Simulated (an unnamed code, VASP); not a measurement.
Two plane-wave programs on GaP

```xyz
4
Lattice="3.8334 0.0000 0.0000 -1.9167 3.3198 0.0000 0.0000 0.0000 6.3181" Properties=species:S:1:pos:R:3 pbc="T T T"
Ga    0.0000    2.2132    0.0098
Ga    1.9167    1.1066    3.1688
P     0.0000    2.2132    2.3722
P     1.9167    1.1066    5.5312
```

The cell was built by a generator and needn't be a form met in nature.

Alike in both runs: functional PBEsol; k mesh 9 × 9 × 4; occupations gaussian, width 0.02 eV; no spin polarisation.

The unnamed code relaxed the structure, and its values are those at the end. VASP's run is a single point on that final structure, the one shown.

```csv
,VASP,unnamed code
version,VASP 6.6.1,unnamed code
potentials or method,"VASP PAW PBE potentials, release 64 (Ga_d, P)","scalar-relativistic, plane waves, PAW"
plane-wave cutoff (eV),520,420
valence electrons in the cell,36,36
```

|  | VASP | unnamed code | unnamed code less VASP |
| --- | --- | --- | --- |
| gap on the k mesh at the Fermi level (eV) | 1.29 | 1.29 | -0.002 |
| least direct gap on the mesh (eV) | 1.29 | 1.29 | -0.002 |
| pressure (GPa) | -0.1 | 0.0 | +0.06 |

The unnamed code warned: «pseudo_functional_mismatch».

Caveats: the PAW data sets were made with another functional, which shifts forces and pressure a little (VASP); an odd mesh through Γ misses points on the zone boundary, where band edges often lie.

Run times:

- unnamed code: 16 s of wall time on 3 threads of an Intel Xeon at 2.3 GHz, started by `dft run input.yaml --threads 3 --pin off --max-ram 7168MiB --backend cpu --events-out ev --progress --plain --runs-dir out`.

Each time is that of a single run on a host shared with other jobs, which can slow it. The unnamed code's time covers its whole relaxation, of 5 steps. The unnamed code was a development build. These times show the scale of the cost.
